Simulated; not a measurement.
What DFT gives for HfPt$_{3}$

```
CELL_PARAMETERS angstrom
5.31081 -0.06621 0.01033
-2.71275 4.86722 -0.02280
0.01687 -0.03327 9.27900
ATOMIC_POSITIONS crystal
Pt 0.55771 0.06079 0.01070
Pt 0.47896 0.51260 0.50637
Pt 0.96600 0.49073 0.00714
Pt 0.46134 0.97339 0.47251
Pt 0.52255 0.52157 0.01893
Pt 0.00626 0.50786 0.48805
Hf 0.26711 0.59710 0.23352
Hf 0.64488 0.30218 0.75173
Hf 0.99970 0.01274 0.99010
Hf 0.98285 0.03179 0.48842
Pt 0.79911 0.64646 0.24332
Pt 0.19715 0.85362 0.79964
Pt 0.33105 0.14014 0.23325
Pt 0.15755 0.38776 0.72832
Pt 0.86630 0.14124 0.26073
Pt 0.68293 0.84704 0.74593
```

The numbers come from plane-wave PAW DFT: r2SCAN, no spin polarisation, 500 eV, 4×4×2 (shifted by 0.5, 0, 0.5 steps) k points, fermi-dirac occupations (width 0.1394 eV). Nothing was relaxed.

(1) What does the stress say?

(2) What happens at the Fermi level?

(3) How is the charge shared?

(4) Is it stable against the elements?

(5) Which atom feels the largest force, and which way?

(6) What do density and ELF say about some of the short contacts?

Origin: a strained cell with displaced atoms, so it need not be a known compound. Caveats: the k mesh is coarse if the cell is a metal; atoms or cell far from equilibrium.

Results:

(1) The pressure is 45.1 GPa (compression positive), so with the atoms held at these fractions the cell would first expand; the forces are large, so a full relaxation may end otherwise. The principal stresses 37.3, 39.5, 58.6 GPa differ, so its shape would change too.

(2) It is a metal, with about 2.6 states/eV a cell as the mean within 0.25 eV of the Fermi level, mostly Pt d (49 %), Hf d (22 %) and Pt s (13 %).

(3) Bader charges in e: Hf +1.88 to +1.92, Pt -0.73 to -0.55. In the mean Hf gives up most and Pt takes most.

(4) -0.50 eV an atom against the elements' usual phases (free molecules for gases, crystals otherwise, with no correction for O₂ or N₂), so it is bound against them; other compounds may still compete. Relaxing would lower it.

(5) The largest is on Pt3: 8.49 eV/Å, components (6.37, 5.32, -1.78). It makes 153° with the line to a nearest neighbour, Pt1 at 2.30 Å, pointing away from it.

(6) Pt–Pt at 2.30 Å: least valence density 0.94 e/Å³ and ELF 0.32 there. Hf–Pt at 2.37 Å: least valence density 0.78 e/Å³ and ELF 0.32 there. These are pseudo-fields; inside the PAW spheres they differ from the all-electron ones.

Time and hardware: the run behind this (16 atoms in its input) took 3.1 min (wall time) on 2 threads (processor not recorded). The program was a development build.
